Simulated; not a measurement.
**Forms of Ag3BiAs: one energy to predict**

Level of theory: DFT PBE, scalar-relativistic, plane waves, PAW. Settings: cutoff 420 eV, Γ-centred meshes spaced at most about 0.3 Å⁻¹, and about 0.25 Å⁻¹ or finer for metals (2π included), Gaussian smearing. No spin polarisation.

These are static total energies at zero pressure. Rows are sorted by volume; energies count from the lowest form computed. Coordination counts Ag or Bi atoms around As (for each partner element, those within 1.25 times its shortest distance or 1.15 times the sum of covalent radii, where it is the nearest in units of that sum or under 1.3; a plus sign parts groups by distance over the sum of covalent radii).

```tsv
row	form	source	atoms	coordination	V (Å³/atom)	gap on mesh (eV)	ΔE (meV/atom)
1	P-31m	invented	10	As 3	21.8	0	56
2	P-6m2	invented	5	As 3+6	22.3	0	55
3	P-42_1m	invented	10	As 6	22.7	0	?
4	C2	invented	5	As 7	22.9	0	19
5	I4mm	invented	5	As 5	23.3	0	0
6	Fmm2	invented	5	As 5+3	23.6	0	51
```

The cell of row 3:

```cif
data_structure
_symmetry_space_group_name_H-M 'P 1'
_symmetry_Int_Tables_number 1
_cell_length_a 6.5312
_cell_length_b 6.5312
_cell_length_c 5.3302
_cell_angle_alpha 90.000
_cell_angle_beta 90.000
_cell_angle_gamma 90.000
_cell_volume 227.37
loop_
_atom_site_label
_atom_site_type_symbol
_atom_site_fract_x
_atom_site_fract_y
_atom_site_fract_z
_atom_site_occupancy
Ag1 Ag 0.16233 0.66233 0.70884 1
Ag2 Ag 0.66233 0.83767 0.29116 1
Ag3 Ag 0.83767 0.33767 0.70884 1
Ag4 Ag 0.33767 0.16233 0.29116 1
Ag5 Ag 0.00000 0.00000 0.00000 1
Ag6 Ag 0.50000 0.50000 0.00000 1
Bi1 Bi 0.00000 0.50000 0.19835 1
Bi2 Bi 0.50000 0.00000 0.80165 1
As1 As 0.00000 0.00000 0.50000 1
As2 As 0.50000 0.50000 0.50000 1
```

Question: Estimate the missing energy, and say where the row ranks.

Answer: 49 meV/atom, which puts it above row 4 and level, within the accuracy, with row 6. Counting Ag or Bi atoms around As, row 3 has As 6 and the lowest form (row 5) has As 5.

An observed structure of this formula, if there is one, may be missing.

For metals, differences of a few meV/atom aren't resolved. These runs have no spin–orbit coupling, which can matter for Bi. Cells relaxed within their symmetry can be saddle points. Some types were kept out of the candidates beforehand, so the set may lack a known form.
